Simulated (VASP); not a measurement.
# Settings for Rb₁₂H: harmonic vibrations of an adsorbate

Rb₁₂H, slab, 13 atoms in the cell. PBE, harmonic vibrations; PAW potentials Rb_sv, H (PBE set). VASP 6.6.1.

Wanted: frequencies followed through the series within 15 cm⁻¹.

Atoms left free: the adsorbate.

The series start from Electronic threshold EDIFF (eV): 1e-6; Force threshold of the relaxation (eV/Å): -0.02; Displacement POTIM (Å): 0.015; Displacements per direction (NFREE): 2. Each series keeps the choices made before it, and each single choice may use up half of a tolerance. Times cover all steps of a run.

## Electronic threshold EDIFF (eV)

| Electronic threshold EDIFF (eV) | Frequencies followed through the series, largest deviation (cm⁻¹) |
|---|---|
| 0.0001 | 31 |
| 1e-5 | 9 |
| 1e-6 | 9 |
| 1e-7 (reference) | 0 |

Chosen: 1e-7; the next looser run is off by more than half of the tolerance, so convergence isn't shown beyond this value.

## Force threshold of the relaxation (eV/Å)

| Force threshold of the relaxation (eV/Å) | Frequencies followed through the series, largest deviation (cm⁻¹) | Time (s) |
|---|---|---|
| -0.1 | 50 | 258 |
| -0.05 | 22 | 331 |
| -0.02 | 13 | 498 |
| -0.01 (reference) | 0 | 537 |

Chosen: -0.01; the next looser run is off by more than half of the tolerance, so convergence isn't shown beyond this value.

## Displacement POTIM (Å)

| Displacement POTIM (Å) | Frequencies followed through the series, largest deviation (cm⁻¹) | Time (s) |
|---|---|---|
| 0.015 | 0 | 537 |
| 0.005 | 7 | 514 |
| 0.04 | 2 | 563 |

Chosen: 0.015; no other choice that stays within half of the tolerance saves 30 % of the time.

## Displacements per direction (NFREE)

| Displacements per direction (NFREE) | Frequencies followed through the series, largest deviation (cm⁻¹) | Time (s) |
|---|---|---|
| 1 | 7 | 486 |
| 2 | 7 | 537 |
| 4 (reference) | 0 | 653 |

Chosen: 1, the loosest value from which every tighter one stays within half of the tolerance.

## All choices together

| Input | Frequencies followed through the series, largest deviation (cm⁻¹) |
|---|---|
| program defaults (naive) | 11 |
| chosen settings | 7 |
| reference settings throughout | 0 |

The chosen settings stay within the tolerance of the reference run, but the reference itself isn't shown to be converged in: Electronic threshold EDIFF (eV), Force threshold of the relaxation (eV/Å).

Values of the reference run: Frequencies followed through the series: 597.6, 596.8, 341.8 cm⁻¹.

## The input

INCAR.step1:
```
PREC = Accurate
ENCUT = 250
EDIFF = 1E-7
ISMEAR = 1
SIGMA = 0.1
LREAL = False
LASPH = True
NELM = 100
ALGO = Normal
LWAVE = False
LCHARG = False
KPAR = 2
IBRION = 2
NSW = 100
ISIF = 2
EDIFFG = -0.01
POTIM = 0.5
```

INCAR.step2, as INCAR.step1 but for:
```
- IBRION = 2
- NSW = 100
- ISIF = 2
- EDIFFG = -0.01
- POTIM = 0.5
+ IBRION = 5
+ NFREE = 1
+ POTIM = 0.015
+ NSW = 1
```

KPOINTS:
```
k-points
0
Gamma
  2 2 1
```

POSCAR.step1:
```
Rb12H
1.0
   10.2951485316      0.0000000000      0.0000000000
    5.1475742658      8.9158601641      0.0000000000
    0.0000000000      0.0000000000     23.5759535762
Rb H
12 1
Selective dynamics
Direct
    0.1666666667      0.1666666667      0.2544965989  F F F
    0.6666666667      0.1666666667      0.2544965989  F F F
    0.1666666667      0.6666666667      0.2544965989  F F F
    0.6666666667      0.6666666667      0.2544965989  F F F
   -0.1666666667      0.3333333333      0.4327704818  T T T
    0.3333333333      0.3333333333      0.4327704818  T T T
   -0.1666666667      0.8333333333      0.4327704818  T T T
    0.3333333333      0.8333333333      0.4327704818  T T T
    0.0000000000      0.0000000000      0.6110443647  T T T
    0.5000000000      0.0000000000      0.6110443647  T T T
    0.0000000000      0.5000000000      0.6110443647  T T T
    0.5000000000      0.5000000000      0.6110443647  T T T
    0.1666666667      0.1666666667      0.6322524146  T T T
```

POSCAR.step2:
```
Rb12H
1.0
   10.2951485316      0.0000000000      0.0000000000
    5.1475742658      8.9158601641      0.0000000000
    0.0000000000      0.0000000000     23.5759535762
Rb H
12 1
Selective dynamics
Direct
    0.1666666667      0.1666666667      0.2544965989  F F F
    0.6666666667      0.1666666667      0.2544965989  F F F
    0.1666666667      0.6666666667      0.2544965989  F F F
    0.6666666667      0.6666666667      0.2544965989  F F F
    0.8385952353      0.3307023823      0.4230374476  F F F
    0.3307023823      0.3307023823      0.4230374476  F F F
    0.8333333333      0.8333333333      0.4358677556  F F F
    0.3307023823      0.8385952353      0.4230374476  F F F
    0.0183405959      0.0183405959      0.6045713072  F F F
    0.4633188082      0.0183405959      0.6045713072  F F F
    0.0183405959      0.4633188082      0.6045713072  F F F
    0.5000000000      0.5000000000      0.5880639986  F F F
    0.1666666667      0.1666666667      0.6318977696  T T T
```

Commands (each step's output is kept before the next begins):
```
cat potpaw_PBE.64/Rb_sv/POTCAR potpaw_PBE.64/H/POTCAR > POTCAR
cp INCAR.step1 INCAR
cp POSCAR.step1 POSCAR
mpirun -np 8 vasp_std > vasp.out
# POSCAR: the relaxed cell, only the named atoms free
cp INCAR.step2 INCAR
cp POSCAR.step2 POSCAR
mpirun -np 8 vasp_std > vasp.out
```

The naive input happens to agree within the tolerance here, in 425 s.

Limits: the slab is thin and the surface cell small, so the value carries both errors.

The chosen input took VASP 6.6.1 486 s on 8 cores (Intel Xeon 6975P-C (Granite Rapids)), a shared host.

## An input that fails: forces noisier than the displacements they should show

It runs to its end, but against the unchanged starting input it is off by 44 cm⁻¹ in the frequencies followed through the series.

Changes against the starting input:
```
(step 2)
- EDIFF = 1e-06
+ EDIFF = 0.01
```
